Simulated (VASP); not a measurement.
Here is a VASP 6.6.1 calculation.

The input INCAR:

```
PREC = Accurate
ENCUT = 520
EDIFF = 1E-6
ISMEAR = 0
SIGMA = 0.1
LREAL = False
LASPH = True
NELM = 100
ALGO = Normal
ISIF = 2
LWAVE = False
LCHARG = False
LDIPOL = True
IDIPOL = 3
DIPOL = 0.5 0.5 0.500
GGA = PE
IVDW = 12
NBANDS = 16
```

KPOINTS

```
regular mesh
0
Gamma
  6 6 1
```

POSCAR

```
ZnO
1.0
    3.1904657967      0.0000000000      0.0000000000
   -1.5952328984      2.7630244299      0.0000000000
    0.0000000000      0.0000000000     28.0000000000
Zn O
1 1
Direct
    0.3333333333      0.6666666667      0.5067142857
    0.6666666667      0.3333333333      0.4932857143
```

Potentials or basis: VASP PAW PBE potentials, release 64 (Zn, O).

Run with:

```console
$ cat potpaw_PBE.64/Zn/POTCAR potpaw_PBE.64/O/POTCAR > POTCAR
$ mpirun -np 1 vasp_std > vasp.out
```

(1) Predict the dispersion energy per atom.

(2) Predict the largest force.

(3) What does it give for the band gap on the k mesh?

## Answers

(1) -0.086 eV.

(2) 0.943 eV/Å.

(3) 1.40 eV, direct.

The PBE+D3(BJ) single point behind this (2 atoms in its input) took 36 s of wall time on one MPI rank of Intel Xeon 6975P-C (Granite Rapids). The host was shared, so the time is rough.
